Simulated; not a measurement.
Method: PBE, scalar-relativistic; collinear spin; PAW, 420 eV, 12×12×12 k-mesh, Gaussian smearing of 0.05 eV. The datasets are the program's generated set soft_2.

A crystal of composition XN, relaxed at this level of theory, gives this pattern between 10° and 80°.

Cu Kα1 powder pattern (kinematic, no thermal factors).
2θ (°) (relative intensity): 32.52 (100), 37.73 (36), 54.42 (41), 64.85 (39), 68.12 (9)

Task: Which lattice and cell does the pattern come from?

Result: Cubic, space group F-43m (No. 216), a = 4.764 Å, b = 4.764 Å, c = 4.764 Å, α = 90.00°, β = 90.00°, γ = 90.00°. The line positions fix the lattice at most, not the space group, and lines under 1 % of the strongest aren't listed; this is the group of the computed cell.

The calculation on XN, where X is one element, gave:

```json
{
 "Band gap": "zero (metallic)",
 "Density of states at the Fermi level": "0.87 states/(eV·atom)",
 "Magnetic state": "non-magnetic",
 "Site spin moments": "none",
 "Bader charges": "X 1.64; N -1.64 e",
 "Formation energy from the elements (0 K, uncorrected)": "-0.71 eV/atom",
 "Bulk modulus (Birch–Murnaghan)": "227 GPa",
 "Pressure derivative B0′": "4.2"
}
```

Sites: X on 4a, N on 4d.

Task: Which element is X?
A. Tc
B. Zr
C. Nb
D. Mo

Result: C. X is Nb, so the compound is NbN.

This is a trial structure; measured cells of the compound in the Crystallography Open Database are in space groups P-6m2, P63/mmc, Fm-3m (rock salt).

Cost: 8 of the runs behind this (inputs of 2 atoms) took 4 to 20 s of wall time each (median 4.4 s), on 2 threads of Arm Neoverse V2. Launch command: `dft run input.yaml --threads 2 --pin off --max-ram 2662MiB --backend cpu --events-out ev --progress --plain --runs-dir out`. The hosts were shared, so the times are rough. The program was a development build.
